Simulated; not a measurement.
## Static calculation, MnAl

System: MnAl, 2 atoms in the cell.

Input (lattice in Å, positions in fractions of it)
```yaml
crystal:
  lattice:
    - [2.77, 0, 0]
    - [0, 2.77, 0]
    - [0, 0, 3.54]
  atoms:
    - { symbol: Mn, position: [0, 0, 0], spin: 3, spin_axis: [0, 0, 1] }
    - { symbol: Al, position: [0.5, 0.5, 0.5] }
kpoints:
  mp_grid: { grid: [8, 8, 6] }
hamiltonian:
  xc: pbe
  pseudopotentials:
    kind: all_electron
    nuclear_model: point
    lapw: { basis_error: "0.25 meV" }
scf:
  occupations: { method: fermi_dirac, width: 0.1 }
  convergence: { dr2_threshold: "1e-9 eV" }
  max_iter: 300
output:
  forces: true
  stress: true
magnetization:
  noncollinear: true
  spin_orbit: true
```

Computed with PBE with spin–orbit coupling, all-electron LAPW, point nucleus (development build).

What the run gave

| Property | Result |
| --- | --- |
| Pressure | -3.06 GPa |
| Smearing term TS | 18.6 meV/atom |
| Net spin moment | 2.41 μB |
| Electrons in bands | 26 |
| Irreducible k-points | 60 |
| CPU time | about 3 core-minutes on a shared host |

Stress tensor in GPa, compression positive:
```
-3.12  0.00  0.00
 0.00 -3.12  0.00
 0.00  0.00 -2.96
```

The k-mesh is modest, so these values aren't fully converged in k. One magnetic order was tried; another may lie lower.
